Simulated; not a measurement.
All numbers below come from an electronic-structure code, DFT PBE, scalar-relativistic, plane waves, PAW. All cells share a 420 eV cutoff and Γ-centred k meshes spaced at most about 0.3 Å⁻¹ (about 0.25 or finer for metals, 2π included). No spin polarisation.

These are static total energies at zero pressure.

Compare these two cells of Cd3TeS2, each relaxed at this level.

A.

```
CELL_PARAMETERS angstrom
4.00951 0.00000 0.00000
-2.00476 3.47234 0.00000
0.00000 0.00000 10.03396
ATOMIC_POSITIONS crystal
Cd 0.66667 0.33333 0.19325
Cd 0.33333 0.66667 0.80675
Cd 0.00000 0.00000 0.50000
Te 0.00000 0.00000 0.00000
S 0.66667 0.33333 0.65484
S 0.33333 0.66667 0.34516
```

B.

```
CELL_PARAMETERS angstrom
7.01411 0.00000 0.00000
-3.50705 6.07439 0.00000
0.00000 0.00000 3.54829
ATOMIC_POSITIONS crystal
Cd 0.00000 0.50000 0.50000
Cd 0.50000 0.50000 0.50000
Cd 0.50000 0.00000 0.50000
Te 0.00000 0.00000 0.00000
S 0.33333 0.66667 0.00000
S 0.66667 0.33333 0.00000
```

Question: Which form is favoured at zero pressure, and by what margin per atom?

Answer: A is lower, by 0.31 eV/atom. A has Te and S ordered on rock salt sites, space group P-3m1 (No. 164), 23.3 Å³/atom and no gap on its mesh; B has space group P6/mmm (No. 191), 25.2 Å³/atom and no gap. Counting S or Te atoms around Cd (for each partner element, those within 1.25 times its shortest distance or 1.15 times the sum of covalent radii, where it is the nearest in units of that sum or under 1.3), A has Cd 6 and B has Cd 4. The denser one is the lower, and pressure would at first widen the difference. Both come from invented guesses.

Spin–orbit coupling, which can matter for Te, is left out. The zero gap of P6/mmm may come from the functional, which often closes small gaps. Cells relaxed within their symmetry can be saddle points.
